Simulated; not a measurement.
The calculation used DFT PBE, scalar-relativistic, plane waves, PAW. All cells share a 420 eV cutoff and Γ-centred k meshes spaced about 0.3 Å⁻¹ or finer (0.25 for metals, 2π included). Collinear spin where magnetic atoms keep a moment.

Temperature and zero-point effects are left out.

Compare these two cells of CoH4, each relaxed at this level.

1. (ferromagnetic moments up to 0.7 μB)

```
Co H
1.0
     2.49952    0.00000    0.00000
    -1.24976    2.16465    0.00000
     0.00000    0.00000    8.28360
Co H
1 4
Direct
  0.00000 0.00000 0.22971
  0.66667 0.33333 0.12099
  0.33333 0.66667 0.33843
  0.66667 0.33333 0.67783
  0.66667 0.33333 0.76749
```

2. (no moments)

```
Co H
1.0
     2.55024    0.00000    0.00000
     0.00000    2.55024    0.00000
     0.00000    0.00000    5.39241
Co H
1 4
Cartesian
  0.0000 0.0000 0.0000
  1.2751 0.0000 4.3843
  0.0000 1.2751 1.0081
  0.0000 1.2751 4.3843
  1.2751 0.0000 1.0081
```

**Question.** Which form is favoured at zero pressure, and by what margin per atom?

**Answer.** Cell 1 is lower, by 76 meV/atom. Cell 1 has space group P3m1 (No. 156), 9.0 Å³/atom and no gap on its mesh; cell 2 has space group P4/mmm (No. 123), 7.0 Å³/atom and no gap. Counting H atoms around Co (those within 1.25 times the shortest such distance or 1.15 times the sum of covalent radii), cell 1 has Co 6 and cell 2 has Co 8. Cell 1 holds H–H pairs as short as in free H₂ molecules (shortest 0.74 Å); in cell 2 the shortest H–H distance is 1.80 Å. Their magnetic states differ too, which can make part of the margin. Both come from trial cells of a structure search.

No dispersion correction is applied, so the spacing and binding between layers, chains or molecules are poorly described (P3m1, P4/mmm), and this can change margins and order among such cells. With hydrogen, zero-point motion can shift such differences by 10 meV/atom or more. The magnetic state reached may not be the lowest. Trial moments fell under 0.15 μB along the way in P4/mmm; another start might hold them. With atoms moved at random, cell 2 came back. Cell 1 had no clear such test and can be a saddle point. Some candidate types were left out of the draw beforehand, so a known form may be missing.

Cost: 3 of the runs behind this (PBE cell relaxation; inputs of 5 atoms) needed 50 s to 3 min of wall time each, on one thread of Arm Neoverse V1. Launch command: `dft run input.yaml --threads 1 --pin off --max-ram 2560MiB --backend cpu --events-out ev --progress --plain --runs-dir out`. The hosts were shared, so the times are rough. The program was a development build.
